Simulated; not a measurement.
**GaTeBr, a known structure type with other elements, at an estimated volume**

```
Ga Br Te
1.0
     6.14063    0.11651   -0.00641
     0.28802   14.95812   -0.35351
    -0.00447   -0.09975    4.24616
Ga Br Te
4 4 4
Cartesian
  0.1427 4.8382 -0.0306
  6.2667 10.2110 3.9266
  3.3771 2.7580 2.2356
  3.1264 12.0722 2.1957
  1.7007 6.3559 3.9981
  4.5798 8.6007 0.0832
  4.9506 1.0871 2.1760
  1.5475 14.0956 1.9057
  1.8637 2.4614 4.1784
  5.0730 12.7335 3.7496
  4.5256 5.1952 2.2838
  1.7822 10.1095 1.8166
```

Level: r2SCAN, no spin polarisation; 500 eV; 3×2×4 (shifted by 0, 0.5, 0.5 steps) mesh; fermi-dirac occupations (width 0.1 eV); the program, fixed geometry.

Task: What is the band gap?

Result: The gap on the k mesh is 1.53 eV; the mesh may miss the band edges, so the true gap of this level can be smaller.

Task: Is it stable against the elements?

Result: -0.52 eV an atom against the elements' usual phases (free molecules for gases, crystals otherwise, with no correction for O₂ or N₂), so it is bound against them; other compounds may still compete. Relaxing would lower it.

Task: Which orbitals make up the band edges?

Result: Within 0.7 eV of the edges, the states project mainly on Te p (60 %) and Br p (31 %) below the gap and on Te p (37 %), Ga s (32 %) and Br p (12 %) above it.

Task: What does the stress say?

Result: The pressure is -0.5 GPa (compression positive), so with the atoms held at these fractions the cell is close to zero pressure; the forces are large, so a full relaxation may end otherwise. The principal stresses -2.0, -0.7, 1.3 GPa differ, so its shape would change too.

Origin: a known structure type with other elements, at an estimated volume, so it need not be a known compound. Caveats: an odd or shifted mesh can miss the band edges, so this level's true gap may be smaller; no spin-orbit coupling, which can shift this gap by tenths of an eV; atoms or cell far from equilibrium.

Timing: the run behind this (12 atoms in its input) needed 3.1 min of wall time on one thread (processor not recorded). The program was a development build.
